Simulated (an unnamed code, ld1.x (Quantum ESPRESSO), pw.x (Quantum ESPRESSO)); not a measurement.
**What a changed setting does to a pw.x run (fcc C)**

Potential: norm-conserving Troullier–Martins (Kleinman–Bylander form), ld1.x (Quantum ESPRESSO) 7.5, PBE; core [He], reference 2s2 2p2; waves: 2s (bound): rc 0.90 bohr; 2p (bound): rc 2.00 bohr; 3d channel at 0.5 Ry: rc 1.75 bohr; local part: the d channel; core correction: none.

The reference run (k-mesh 18³, cutoffs 135/540 Ry, Fermi–Dirac 0.01 Ry, mixing_beta 0.4, conv_thr 1e-9, no spin) gives -1.80 GPa at 7.456 Å³/atom, where all-electron LAPW gives -2.58 GPa. This run, with its own iteration cap, changes k-mesh points per axis to 1, a wrong or extreme entry chosen on purpose.

```
&control
  calculation='scf', prefix='x', pseudo_dir='./', outdir='./tmp', tstress=.true., disk_io='none'
/
&system
  ibrav=0, nat=1, ntyp=1, ecutwfc=135, ecutrho=540, nbnd=9,
  occupations='smearing', smearing='fd', degauss=0.01
/
&electrons
  conv_thr=1e-09, mixing_beta=0.4, electron_maxstep=70
/
ATOMIC_SPECIES
C 1.0 C.UPF
CELL_PARAMETERS angstrom
  0.00000000 1.55057211 1.55057211
  1.55057211 0.00000000 1.55057211
  1.55057211 1.55057211 0.00000000
ATOMIC_POSITIONS crystal
C 0.0000 0.0000 0.0000
K_POINTS automatic
1 1 1 0 0 0
```

```bash
pw.x < C.scf.in > C.scf.out
```

**Question.** How does the run end?

**Answer.** It converges in 6 iterations; the free energy moves by +6.75 eV/atom and the pressure by +185.73 GPa. The result is not a property of the crystal.

```
Message from routine setup:
     using ibrav=0 with symmetry is DISCOURAGED, use correct ibrav instead
     lattice parameter (alat)  =       4.1439  a.u.
     unit-cell volume          =      50.3156 (a.u.)^3
     number of electrons       =         4.00
     number of Kohn-Sham states=            9
     kinetic-energy cutoff     =     135.0000  Ry
     charge density cutoff     =     540.0000  Ry
     scf convergence threshold =      1.0E-09
     Exchange-correlation= PBE
     number of k points=     1  Fermi-Dirac smearing, width (Ry)=  0.0100
     iteration #  1     ecut=   135.00 Ry     beta= 0.40
     total energy              =     -10.53730077 Ry
     estimated scf accuracy    <       0.06321801 Ry
     iteration #  2     ecut=   135.00 Ry     beta= 0.40
     total energy              =     -10.53108434 Ry
     estimated scf accuracy    <       0.01846066 Ry
     iteration #  3     ecut=   135.00 Ry     beta= 0.40
     total energy              =     -10.53222827 Ry
     estimated scf accuracy    <       0.00003731 Ry
     iteration #  4     ecut=   135.00 Ry     beta= 0.40
     total energy              =     -10.53223415 Ry
     estimated scf accuracy    <       0.00000089 Ry
     iteration #  5     ecut=   135.00 Ry     beta= 0.40
     total energy              =     -10.53223420 Ry
     estimated scf accuracy    <       0.00000002 Ry
     iteration #  6     ecut=   135.00 Ry     beta= 0.40
     the Fermi energy is    19.3731 ev
!    total energy              =     -10.53223420 Ry
     estimated scf accuracy    <          6.1E-10 Ry
     smearing contrib. (-TS)   =      -0.03819085 Ry
     The total energy is F=E-TS. E is the sum of the following terms:
     one-electron contribution =       4.66379083 Ry
     hartree contribution      =       0.71907598 Ry
     xc contribution           =      -3.35918457 Ry
     ewald contribution        =     -12.51772560 Ry
     convergence has been achieved in   6 iterations
          total   stress  (Ry/bohr**3)                   (kbar)     P=     1839.28
     Message from routine punch:
     Nothing written, as per user request (disk_io='none')
```

The run took about 0.5 s on one core of a shared host (Neoverse-N1, 64 threads, 124 GiB, load 59).
